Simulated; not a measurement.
Computed with an electronic-structure code, DFT PBE, scalar-relativistic, plane waves, PAW. Plane waves to 420 eV, a 16×16×16 mesh through Γ for the 3-atom cell and 0.10 eV Gaussian smearing; collinear spin.

The zero of energy is the elements' standard structures at the same level (F₂ as a molecule); no fitted shifts are applied.

**Question.** Propose a candidate for a cubic metal with formula VF2, with a formation energy near −2.18 eV/atom, about 12 Å³ per atom and a net moment near 1.0 μB per atom, in a cell of 3 atoms.

**Answer.** VF2, space group Fm-3m (No. 225). V has 8 F at 2.24 Å; F is surrounded by 4 V at 2.24 Å and 6 F at 2.59 Å.

```
CELL_PARAMETERS angstrom
0.00000 2.58948 2.58948
2.58948 0.00000 2.58948
2.58948 2.58948 0.00000
ATOMIC_POSITIONS crystal
V 0.00000 0.00000 0.00000
F 0.25000 0.25000 0.25000
F 0.75000 0.75000 0.75000
```

* Volume per atom: 11.58 Å³
* Density: 4.25 g/cm³
* Formation energy: −2.18 eV/atom
* Gap on the 16×16×16 mesh of the 3-atom cell: 0 eV (a metal)
* Net moment per atom: 1.00 μB
* Moment by site: V 2.4 μB

The cell was found from a structure generator's guess, not taken from experiment. The answer needn't be unique; the calculation gave this one.

In such compounds of V a zero gap at this level may well be an artefact, since no Hubbard U is applied. The magnetic state reached may not be the lowest. A structure relaxed within its symmetry needn't be a true minimum. Another cell of VF2 relaxed alike, in P-3m1, lies 31 meV/atom lower, so this cell isn't the stable form at this level. Site moments count only spheres around the atoms; the net moment includes the space between them.

Wall time of the runs with 3 atoms in the input, where recorded: PBE single point, 2 s; PBE cell relaxation (3 runs), 6.4 s to 6.7 min each. They ran on one thread of Arm Neoverse V1. Launch command: `dft run input.yaml --threads 1 --pin off --max-ram 2560MiB --backend cpu --events-out ev --progress --plain --runs-dir out`. This isn't a like-for-like benchmark. The hosts were shared, so the times are rough. The program was a development build.
